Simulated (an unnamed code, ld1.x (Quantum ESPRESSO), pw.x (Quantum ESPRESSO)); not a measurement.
tantalum (Ta): does the TM potential hold in the solid?

Ta, norm-conserving Troullier–Martins (Kleinman–Bylander form), made with ld1.x (Quantum ESPRESSO) 7.5 (PBEsol, scalar-relativistic). Core [Xe] 4f14, reference 5d3 6s2 6p0. Waves: 6s (bound): rc 2.90 bohr; 5d (bound): rc 2.15 bohr; 6p (bound, empty): rc 3.85 bohr. Local part: the p channel. Core correction: none.

Atomic tests: cutoffs needed: 30 Ry and 35 Ry (the cutoffs (Ry, on a coarse ladder) from which the occupation-weighted sum of valence levels, in a spherical-Bessel basis at the reference potential, stays within 10 and 1 mRy of its value at 400 Ry); ghost test: no extra level below or beside the all-electron valence levels (s, d, p, f tested) (spherical-Bessel basis up to 400 Ry, 20 bohr box); configuration tests: 1 of 7 tests not solved or not reliable.

Crystal test: sc Ta in pw.x 7.5, no spin, 12³ k-points, Fermi–Dirac smearing 0.01 Ry, cutoffs 45/180 Ry. The reference is all-electron LAPW (unnamed code) with the same functional, mesh and smearing; V0 and B0 come from Birch–Murnaghan fits to the pressures at five volumes. Errors are pseudo minus all-electron; Δ is the rms difference of the E(V) curves that follow from these fits, minima aligned, over ±6 % about the mean V0. Mesh and smearing are coarse, so the numbers serve the comparison and aren't converged zero-temperature values; the lattice is a test structure that the element need not adopt.

```json
{"V (Å³/atom)": "18.657", "P all-electron (GPa)": "10.78", "P pseudo (GPa)": "34.51"}
{"V (Å³/atom)": "19.148", "P all-electron (GPa)": "5.93", "P pseudo (GPa)": "27.75"}
{"V (Å³/atom)": "19.639", "P all-electron (GPa)": "1.64", "P pseudo (GPa)": "21.75"}
{"V (Å³/atom)": "20.130", "P all-electron (GPa)": "-2.16", "P pseudo (GPa)": "16.42"}
{"V (Å³/atom)": "20.621", "P all-electron (GPa)": "-5.52", "P pseudo (GPa)": "11.68"}
```

All-electron: a0 = 2.707 Å (V0 = 19.84 Å³/atom), B0 = 154.9 GPa.

Pseudopotential: mean pressure error (GPa): +20.29. The pressure does not cross zero within the volumes sampled, so no fit is given. The largest radius (3.85 bohr) exceeds half the bond length (2.55 bohr), so the spheres overlap, which is one possible source of error among others. This is a poor potential for the solid. Atomic configuration tests: 1 of 7 tests not solved or not reliable.

**Question.** At the middle volume, how do free energy and pressure move when the wave cutoff is lowered (ecutrho kept at four times it)?

**Answer.**

```json
{"cutoff (Ry)": "20", "shift of F (meV/atom)": "+736.9", "shift of P (GPa)": "-22.80"}
{"cutoff (Ry)": "27", "shift of F (meV/atom)": "+72.3", "shift of P (GPa)": "-3.84"}
{"cutoff (Ry)": "36", "shift of F (meV/atom)": "+0.8", "shift of P (GPa)": "-0.00"}
```

The run at the middle volume (84 k-points, 6 iterations) took about 3.4 s on one core of a shared host (Neoverse-V2, 96 threads, 371 GiB, load 61).
